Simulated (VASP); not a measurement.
# PbS: vacuum levels of a slab or layer

PbS, slab, 4 atoms in the cell. PBEsol; PAW potentials Pb_d, S (PBE set).

Crystal: PbS, Fm-3m; Vacuum (Å): 25; k-point spacing in the plane (1/Å): 0.16; Face: (1 1 1); Atomic planes: 4; Dipole correction: yes; Starting cell: bulk cell relaxed first with the same functional.

## Input

INCAR:
```
SYSTEM = PbS
ALGO = Normal
AMIN = 0.01
DIPOL = 0.5 0.5 0.5
EDIFF = 1E-7
ENCUT = 470
GGA = PS
IDIPOL = 3
ISMEAR = 0
KPAR = 4
LASPH = .TRUE.
LCHARG = .FALSE.
LDIPOL = .TRUE.
LREAL = .FALSE.
LVACPOTAV = .TRUE.
LVHAR = .TRUE.
LWAVE = .FALSE.
NELM = 150
PREC = Accurate
SIGMA = 0.1
```

KPOINTS:
```
Automatic mesh
0
Gamma
  11 11 1
  0 0 0
```

POSCAR:
```
PbS
1.0
    4.1721866985      0.0000000000      0.0000000000
   -2.0860933493      3.6132196702      0.0000000000
    0.0000000000      0.0000000000     30.1098642619
Pb S
2 2
Direct
    0.5000000000      0.2500000000      0.4717154472
    0.1666666667      0.5833333333      0.5848536582
    0.1666666667      0.5833333333      0.4151463418
    0.8333333333      0.9166666667      0.5282845528
```

Commands:
```
cat potpaw_PBE.64/Pb_d/POTCAR potpaw_PBE.64/S/POTCAR > POTCAR
mpirun -np 4 vasp_std > vasp.out
```

## Result

- Work function, upper and lower face (eV): 3.10, 6.74
- Gap on the mesh (eV): 0.11

Work function: 3.10 eV on the upper face and 6.74 eV on the lower.

Limits: The face is cut as in the bulk; no reconstruction is tried; spin-orbit coupling, left out here, moves the band edges of Pb compounds by some tenths of an eV; this is an ideal polar cut with unlike, charged faces; real surfaces reconstruct or end otherwise, and the potential drops across the slab, so its band edges belong to unlike faces; band edges are those on the mesh, and even and odd meshes hold different points.

VASP 6.6.1 took 93 s on 4 cores (AMD EPYC 9R45 (Zen 5)), a shared host.
